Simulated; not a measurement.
Energy ranking of In2BAs3 structures

Computed with DFT PBE, scalar-relativistic, plane waves, PAW. Settings: cutoff 420 eV, Γ-centred meshes spaced at most about 0.3 Å⁻¹, and about 0.25 Å⁻¹ or finer for metals (2π included), Gaussian smearing. No spin polarisation.

Formation energies are uncorrected and refer to the elements' standard structures at the same level.

All energies are static (0 K, no zero-point motion). Only the structures computed here compete, so a lower one can exist. Weakly bound directions are ill-defined at this level, which has no dispersion term (P-4m2, I4/mmm), and this can change margins and order among such cells. The reference form of As is held partly by dispersion forces, which this level lacks.

Invented guesses were relaxed alike, and ends that match in structure were merged. ΔE counts from the first row. Coordination counts As atoms around B and In (those within 1.25 times the shortest such distance or 1.15 times the sum of covalent radii, 1.27 where that leaves under three; a plus sign parts nearer from farther groups; the shortest distance is added where it exceeds 1.18 times the sum of covalent radii). The ends were matched against large subsets of the Crystallography Open Database and the Materials Project, so a missing match doesn't prove that a structure is unreported.

```
#           reached from  type and space group  atoms  Å³/atom                       coordination  ΔE (meV/atom)  gap on mesh (eV)  in databases
1  Hf2SiAs3 type (P-4m2)       P-4m2 (No. 115)      6     21.4             In 2+4 from 3.1 Å, B 4              0              0.00      no match
2            random cell      I4/mmm (No. 139)      6     24.3                        In 2+4, B 2             40              0.00      no match
3            random cell         Cmmm (No. 65)      6     26.3  In 4+5 from 3.4 Å, B 4 from 2.5 Å            160              0.00      no match
4  Eu2Si3Au type (P-6m2)       P-6m2 (No. 187)      6     23.3  In 3+6 from 3.2 Å, B 3 from 2.5 Å            183              0.00      no match
5  CeB2Rh3 type (P6/mmm)      P6/mmm (No. 191)      6     23.1   In 6 from 3.1 Å, B 12 from 3.8 Å            478              0.00      no match
6            random cell      P6/mmm (No. 191)      6     32.4   In 6 from 3.1 Å, B 12 from 4.7 Å            506              0.00      no match
```

The lowest: Space group P-4m2 (No. 115), tetragonal, a = 3.232 Å, c = 12.318 Å. Around In lie 2 As at 3.09 Å, 2 B at 3.09 Å, 4 In at 3.23 Å and 4 As at 3.68 Å; B is surrounded by 4 As at 2.29 Å and 4 In at 3.09 Å; As on a site of symmetry 2mm is surrounded by 4 As at 2.62 Å; As on a site of symmetry -4m2 has 4 B at 2.29 Å and 4 In at 3.09 Å. Its energy over the elements is +0.45 eV/atom. The separate elements lie lower, so it is unstable against them. An observed structure of this formula, if there is one, may be missing.

```
In B As
1.0
     3.23218    0.00000    0.00000
     0.00000    3.23218    0.00000
     0.00000    0.00000   12.31845
In B As
2 1 3
Direct
  0.50000 0.00000 0.78646
  0.00000 0.50000 0.21354
  0.50000 0.50000 0.00000
  0.50000 0.00000 0.44770
  0.00000 0.50000 0.55230
  0.00000 0.00000 0.00000
```

The second: Space group I4/mmm (No. 139), tetragonal, a = 5.416 Å, c = 9.925 Å. Around In lie 2 As at 2.71 Å, 2 B at 2.71 Å and 4 As at 3.33 Å; B has 2 As at 1.93 Å and 4 In at 2.71 Å; around As on a site of symmetry 4mm lie 1 B at 1.93 Å and 1 As at 3.03 Å; As on a site of symmetry 4/mmm is surrounded by 4 In at 2.71 Å and 2 As at 3.03 Å. The shortest distance is 2.29 Å (B–As) in the first and 1.93 Å (B–As) in the second. Cells relaxed within their symmetry can be saddle points. Some types were kept out of the candidates beforehand, so the set may lack a known form.
